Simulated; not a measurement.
This BeH2 structure is the end of a relaxation. The cell was found from a structure generator's guess, not taken from experiment.

The calculation used an electronic-structure code, DFT PBE, scalar-relativistic, plane waves, PAW. Cutoff 420 eV, Γ-centred mesh, Gaussian smearing, no spin polarisation.

```cif
data_structure
_symmetry_space_group_name_H-M 'P 1'
_symmetry_Int_Tables_number 1
_cell_length_a 4.4155
_cell_length_b 4.4155
_cell_length_c 4.4155
_cell_angle_alpha 96.602
_cell_angle_beta 96.602
_cell_angle_gamma 96.602
_cell_volume 84.23
loop_
_atom_site_label
_atom_site_type_symbol
_atom_site_fract_x
_atom_site_fract_y
_atom_site_fract_z
_atom_site_occupancy
Be1 Be 0.71366 0.28634 0.50000 1
Be2 Be 0.50000 0.71366 0.28634 1
Be3 Be 0.28634 0.50000 0.71366 1
H1 H 0.69380 0.00000 0.30620 1
H2 H 0.71827 0.50000 0.28173 1
H3 H 0.50000 0.28173 0.71827 1
H4 H 0.00000 0.30620 0.69380 1
H5 H 0.30620 0.69380 0.00000 1
H6 H 0.28173 0.71827 0.50000 1
```

Energies over the elements count from the elements' standard structures at the same level (H₂ as a molecule), with no fitted energy shifts.

Q: What space group does it have?

A: R32 (No. 155). Conventional cell: a = 6.594 Å, c = 6.711 Å. Be has 4 H at 1.42–1.43 Å; around H on its first site lie 2 Be at 1.43 Å; H on its second site has 2 Be at 1.42 Å.

Q: What is its formation energy per atom?

A: −0.048 eV/atom. It lies below the elements, which doesn't yet make it stable against other compounds or structures.

Q: Is it a metal?

A: No, the gap on the 6×6×6 mesh is 4.99 eV.

Q: From what recipe could a structure generator have reached it?

A: One such recipe: 4-connected net, bridging atoms on its edges, bridges bent (R32, No. 155). Other recipes can lead to the same cell.

The last run used a 6×6×6 mesh for its 9-atom cell and Gaussian smearing of 0.02 eV. Kohn–Sham gaps at this level usually fall short of measured ones. With hydrogen, zero-point motion can shift formation energies by some tens of meV/atom. Symmetry constrained the relaxation, so the result can be a saddle point.

Wall time of the runs with 9 atoms in the input, where recorded: PBE single point, 2.5 s; PBE cell relaxation (2 runs), 13 to 27 s each. They ran on one thread of Arm Neoverse V2. Launch command: `dft run input.yaml --threads 1 --pin off --max-ram 2560MiB --backend cpu --events-out ev --progress --plain --runs-dir out`. This isn't a like-for-like benchmark. The hosts were shared, and the program was a development build.
